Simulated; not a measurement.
Method: DFT PBE, scalar-relativistic, plane waves, PAW. All cells share a 420 eV cutoff and Γ-centred k meshes spaced at most about 0.3 Å⁻¹ (about 0.25 or finer for metals, 2π included). No spin polarisation.

Temperature and zero-point effects are left out.

Two relaxed structures of Si2As2O:

A.

```
CELL_PARAMETERS angstrom
2.78149 0.00000 0.00000
-1.39074 2.40884 0.00000
0.00000 0.00000 12.75549
ATOMIC_POSITIONS crystal
Si 0.00000 0.00000 0.62954
Si 0.00000 0.00000 0.37046
As 0.00000 0.00000 0.83181
As 0.00000 0.00000 0.16819
O 0.00000 0.00000 0.50000
```

B.

```
CELL_PARAMETERS angstrom
-2.57327 2.57327 3.25343
2.57327 -2.57327 3.25343
2.57327 2.57327 -3.25343
ATOMIC_POSITIONS crystal
Si 0.25000 0.75000 0.50000
Si 0.75000 0.25000 0.50000
As 0.29445 0.29445 0.00000
As 0.70556 0.70556 0.00000
O 0.00000 0.00000 0.00000
```

**Question.** Which would you expect to be lower, and how large is the difference?

**Answer.** A is lower, by 0.54 eV/atom. A has space group P6/mmm (No. 191), 17.1 Å³/atom and no gap on its mesh; B has space group I4/mmm (No. 139), 17.2 Å³/atom and no gap. Counting As or Si atoms around O (for each partner element, those within 1.25 times its shortest distance or 1.15 times the sum of covalent radii, where it is the nearest in units of that sum or under 1.3), A and B both have O 2. Both come from invented guesses.

No dispersion correction is applied, so the spacing and binding between layers, chains or molecules are poorly described (P6/mmm), and this can change margins and order among such cells. The zero gap of P6/mmm, I4/mmm may come from the functional, which often closes small gaps. Cells relaxed within their symmetry can be saddle points.
